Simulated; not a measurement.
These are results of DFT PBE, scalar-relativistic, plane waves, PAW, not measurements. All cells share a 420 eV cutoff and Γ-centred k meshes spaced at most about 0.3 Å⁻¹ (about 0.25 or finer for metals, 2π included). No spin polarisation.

Temperature and zero-point effects are left out.

Two forms of AlAs₃ were relaxed alike.

A.

```
Al As
1.0
     5.27552    0.00000    0.00000
    -2.63776    4.56874    0.00000
     0.00000    0.00000    7.27572
Al As
2 6
Cartesian
  2.6378 1.5229 1.8189
  0.0000 3.0458 5.4568
  0.7236 1.2533 0.0000
  1.9142 3.3154 3.6379
  1.4472 0.0000 3.6379
  -1.9142 3.3154 0.0000
  3.8283 0.0000 0.0000
  -0.7236 1.2533 3.6379
```

B.

```
Al As
1.0
     2.62528    1.51570    7.31662
    -2.62528    1.51570    7.31662
     0.00000   -3.03141    7.31662
Al As
2 6
Cartesian
  0.0000 0.0000 0.0000
  0.0000 0.0000 10.9749
  -1.1745 1.5157 12.8041
  -0.7254 -1.7750 12.8041
  1.8999 0.2593 12.8041
  1.1745 -1.5157 9.1458
  0.7254 1.7750 9.1458
  -1.8999 -0.2593 9.1458
```

Question: Which is lower in energy, and by how much?

Answer: A is lower, by 7 meV/atom. A has space group P6_322 (No. 182), 21.9 Å³/atom and no gap on its mesh; B has space group R-3c (No. 167), 21.8 Å³/atom and no gap. Counting As atoms around Al (those within 1.25 times the shortest such distance or 1.15 times the sum of covalent radii, 1.27 where that leaves under three), A and B both have Al 6. A and B both hold As–As units of three or more atoms. Even the lower one lies +0.16 eV/atom against the reference forms of the elements (uncorrected), so neither is stable at this level. Both come from invented guesses. The lowest form computed isn't among them: it has space group Aem2 (No. 39), 20.5 Å³/atom and lies 241 meV/atom below the best shown.

For metals, differences of a few meV/atom aren't resolved. Cells relaxed within their symmetry can be saddle points. Some candidate types were left out of the draw beforehand, so a known form may be missing.
